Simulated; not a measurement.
**A sheet of SrBrCl under strain**

A free-standing layer, 3 atoms in a cell of 4.240 × 4.240 Å at 120° (1H type), 3.47 Å between its outer nuclei, built from a prototype, its stability not tested in these runs. The program: PBE+D3(BJ), PAW, 420 eV, 6×6×1 mesh. It is strained by x per cent equally along both axes, atoms relaxed; y is the tensile stress along x per length. The small cell can't ripple, as a free sheet would under compression.

| x (%) | y (N/m) |
| --- | --- |
| -4.0 | -1.59 |
| -2.0 | -0.75 |
| 0.0 | -0.01 |
| 2.0 | ? |
| 4.0 | 1.23 |
| 7.0 | 1.97 |

Question: Fit y = c1 x + c2 x² to the other rows, give the stiffness, and predict the missing row.

Answer: Least squares on the rows shown. y = 0.3541 x − 0.01053 x². The stiffness C11 + C12 is 100 c1 = 35 N/m, and the parabola would peak at x = 17 %, far outside the rows, so that is no strength. At x = 2.0 the fit asked for gives 0.67 N/m. The run gave 0.65 N/m, so the fit is 0.02 N/m too high, within twice the rms miss on the fitted rows (0.01 N/m).

Wall time of the runs with 3 atoms in the input, where recorded: PBE+D3(BJ) relaxation (5 runs), 14 to 19 s each; PBE+D3(BJ) cell relaxation, 34 s. They ran on one thread (processor not recorded). This isn't a like-for-like benchmark. The program was a development build.
